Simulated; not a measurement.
All numbers below come from an electronic-structure code, DFT PBE, scalar-relativistic, plane waves, PAW. Settings: cutoff 420 eV, Γ-centred meshes spaced at most about 0.3 Å⁻¹, and about 0.25 Å⁻¹ or finer for metals (2π included), Gaussian smearing. Spin is collinear in cells that carry moments; the others ran without spin or lost their moments.

Each guess is relaxed in cell and atoms at zero pressure, on a coarse mesh first where it starts far from rest and then on a converged one. The steps can't lower the symmetry of the start, but it can rise. Energies are static (0 K, no zero-point motion).

Two unrelaxed guesses for Nb2SnTe3:

A.

```
Nb Sn Te
1.0
     4.60193    0.00000    0.00000
    -2.30096    3.98538    0.00000
     0.00000    0.00000    9.44051
Nb Sn Te
2 1 3
Direct
  0.33333 0.66667 0.50000
  0.66667 0.33333 0.50000
  0.00000 0.00000 0.00000
  0.00000 0.00000 0.76444
  0.00000 0.00000 0.23556
  0.00000 0.00000 0.50000
```

B.

```
Nb Sn Te
1.0
     4.10401    0.00000    0.00000
     0.00000    4.10401    0.00000
     0.00000    0.00000    9.00285
Nb Sn Te
2 1 3
Direct
  0.00000 0.50000 0.73723
  0.50000 0.00000 0.26277
  0.00000 0.00000 0.00000
  0.50000 0.50000 0.00000
  0.00000 0.50000 0.37740
  0.50000 0.00000 0.62260
```

Task: Where do they end, and which end is lower?

Result: B ends lower, by 0.81 eV/atom. A: P6/mmm at 28.9 Å³/atom → P6/mmm at 40.0 Å³/atom; B: P-4m2 at 25.3 Å³/atom → P-4m2 at 24.2 Å³/atom. Counting Te atoms around Nb and Sn (those within 1.25 times the shortest such distance or 1.15 times the sum of covalent radii, 1.27 where that leaves under three; a plus sign parts nearer from farther groups), the end of A has Nb 3, Sn 2 and the end of B has Nb 7, Sn 4+4. End of A. Conventional cell: a = 4.856 Å, c = 11.756 Å. Nb is surrounded by 3 Te at 2.80 Å and 3 Nb at 2.80 Å; Sn is surrounded by 2 Te at 2.64 Å; Te on a site of symmetry 6mm is surrounded by 1 Sn at 2.64 Å and 1 Te at 3.24 Å; 1 more site not described. End of B. Conventional cell: a = 4.261 Å, c = 8.002 Å. Nb is surrounded by 2 Sn at 2.94 Å and 7 Te at 2.94–3.16 Å; around Sn lie 4 Nb at 2.94 Å, 4 Te at 3.01 Å and 4 Te at 3.67 Å; Te on a site of symmetry -4m2 has 4 Nb at 2.94 Å, 4 Sn at 3.01 Å and 4 Te at 3.67 Å; 1 more site not described.

Ends held by symmetry can be saddle points. Even the lowest of the cells shown lies +0.06 eV/atom against the elements. Spin–orbit coupling, which can matter for Te, is left out. The magnetic state reached may not be the lowest. Some candidate types were left out of the draw beforehand, so a known form may be missing.
